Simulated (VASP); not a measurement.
Set up this calculation in VASP 6.6.1, as the native input.

* Task: single point
* Functional: PBE
* Potentials or basis: VASP PAW PBE potentials, release 64 (Si, Se)
* Cutoff: 520 eV
* k mesh: 6 × 6 × 6
* Occupations: fermi-dirac, width 0.02 eV
* Spin: no spin polarisation
* Dipole correction: no
* Further INCAR settings: ALGO = Normal; EDIFF = 1e-06; NBANDS = 15

The structure of SiSe2 lies in POSCAR:

```
SiSe2
1.0
    0.0000000000      3.1651682864      3.1651682864
    3.1651682864      0.0000000000      3.1651682864
    3.1651682864      3.1651682864      0.0000000000
Si Se
1 2
Direct
    0.0000000000      0.0000000000      0.0000000000
    0.2500000000      0.2500000000      0.2500000000
    0.7500000000      0.7500000000      0.7500000000
```

The cell was built by a generator and needn't be a form met in nature.

One way to write it, as run:

INCAR

```
SYSTEM = SiSe2
PREC = Accurate
ENCUT = 520
EDIFF = 1E-6
ISMEAR = -1
SIGMA = 0.02
LREAL = .False.
LASPH = .True.
NELM = 100
ALGO = Normal
ISIF = 2
LWAVE = .False.
LCHARG = .True.
GGA = PE
LELF = .True.
LVHAR = .True.
NBANDS = 15
```

KPOINTS

```
regular mesh
0
Gamma
  6 6 6
  0 0 0
```

Potentials or basis: VASP PAW PBE potentials, release 64 (Si, Se).

Launch:

```console
$ cat potpaw_PBE.64/Si/POTCAR potpaw_PBE.64/Se/POTCAR > POTCAR
$ mpirun -np 1 vasp_std > vasp.out
```

Results of the run:

```yaml
Pressure: 0.7 GPa
Band_gap_on_the_k_mesh: none (metal or under the smearing width)
```

It took 12 s on 1 thread of Intel(R) Xeon(R) Platinum 8559C (Emerald Rapids), with other jobs on the host, peak memory 0.2 GiB.
